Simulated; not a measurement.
Structure search for YF5

All numbers below come from an electronic-structure code, DFT PBE, scalar-relativistic, plane waves, PAW. Settings: cutoff 420 eV, Γ-centred meshes spaced at most about 0.3 Å⁻¹, and about 0.25 Å⁻¹ or finer for metals (2π included), Gaussian smearing. Spin is collinear in cells that carry moments; the others ran without spin or lost their moments.

Energies over the elements count from the elements' standard structures at the same level (F₂ as a molecule), with no fitted energy shifts.

All energies are static (0 K, no zero-point motion). Only the structures computed here compete, so a lower one can exist. The k mesh leaves some 4 meV/atom of noise in the energy of each metallic cell. Weakly bound directions are ill-defined at this level, which has no dispersion term (P6/mmm at 12.2 Å³/atom, P6/mmm at 35.9 Å³/atom), and this can change margins and order among such cells. Kohn–Sham gaps at this level usually fall short of measured ones. Another magnetic order may lie lower.

Invented guesses were relaxed alike, and ends that match in structure, energy and magnetic state were merged. ΔE counts from the first row. Coordination counts F atoms around Y (those within 1.25 times the shortest such distance or 1.15 times the sum of covalent radii, 1.27 where that leaves under three; a plus sign parts nearer from farther groups). The ends were matched against large subsets of the Crystallography Open Database and the Materials Project, so a missing match doesn't prove that a structure is unreported.

```tsv
#	reached from	type and space group	atoms	Å³/atom	coordination	ΔE (meV/atom)	gap on mesh (eV)	moments	in databases
1	BaSn5 type (P6/mmm)	P6/mmm (No. 191)	6	11.8	Y 2+12	0	0.11	parallel, 0.5 μB	no match
2	random cell	P6/mmm (No. 191)	6	11.7	Y 2+6	73	0.00	parallel, 0.5 μB	no match
3	random cell	P4/mmm (No. 123)	6	17.0	Y 2+8	125	0.00	none	no match
4	HoCu5 type (F-43m)	F-43m (No. 216)	6	10.6	Y 16	220	0.00	parallel, 0.5 μB	no match
5	LaZn5 type (P6/mmm)	P6/mmm (No. 191)	6	12.2	Y 6	225	0.00	parallel, 0.3 μB	no match
6	random cell	P6/mmm (No. 191)	6	35.9	Y 2	1151	0.00	parallel, 0.7 μB	no match
```

The lowest: Space group P6/mmm (No. 191), hexagonal, a = 4.286 Å, c = 4.452 Å. Around Y lie 2 F at 2.23 Å and 12 F at 2.65 Å; F on a site of symmetry 6/mmm has 2 Y at 2.23 Å and 12 F at 2.79 Å; F on a site of symmetry 3m has 1 F at 1.89 Å, 4 F at 2.47–2.56 Å, 3 Y at 2.65 Å and 3 F at 2.79 Å. Its energy over the elements is −2.379 eV/atom. It lies below the elements, which doesn't yet make it stable against other compounds or structures. An observed structure of this formula, if there is one, may be missing.

```cif
data_structure
_symmetry_space_group_name_H-M 'P6/mmm'
_symmetry_Int_Tables_number 191
_cell_length_a 4.2855
_cell_length_b 4.2855
_cell_length_c 4.4516
_cell_angle_alpha 90.000
_cell_angle_beta 90.000
_cell_angle_gamma 120.000
_cell_volume 70.80
loop_
_atom_site_label
_atom_site_type_symbol
_atom_site_symmetry_multiplicity
_atom_site_Wyckoff_symbol
_atom_site_fract_x
_atom_site_fract_y
_atom_site_fract_z
_atom_site_occupancy
Y1 Y 1 b 0.00000 0.00000 0.50000 1
F1 F 1 a 0.00000 0.00000 0.00000 1
F2 F 4 h 0.66667 0.33333 0.71230 1
```

The second: Space group P6/mmm (No. 191), hexagonal, a = 4.262 Å, c = 4.479 Å. Y is surrounded by 2 F at 2.24 Å and 6 F at 2.46 Å; F on a site of symmetry 6/mmm is surrounded by 2 Y at 2.24 Å and 6 F at 2.46 Å; around F on a site of symmetry -6m2 lie 2 F at 2.24 Å, 3 F at 2.46 Å and 3 Y at 2.46 Å; F on a second site of symmetry -6m2 has 2 F at 2.24 Å and 6 F at 2.46 Å (long against covalent radii, as for large ions). Counting F atoms around Y, the first has Y 2+12 and the second has Y 2+6. Cells relaxed within their symmetry can be saddle points.

```
Y F
1.0
     4.26170    0.00000    0.00000
    -2.13085    3.69074    0.00000
     0.00000    0.00000    4.47917
Y F
1 5
Direct
  0.00000 0.00000 0.50000
  0.00000 0.00000 0.00000
  0.33333 0.66667 0.50000
  0.66667 0.33333 0.50000
  0.33333 0.66667 0.00000
  0.66667 0.33333 0.00000
```

Some candidate types were left out of the draw beforehand, so a known form may be missing.
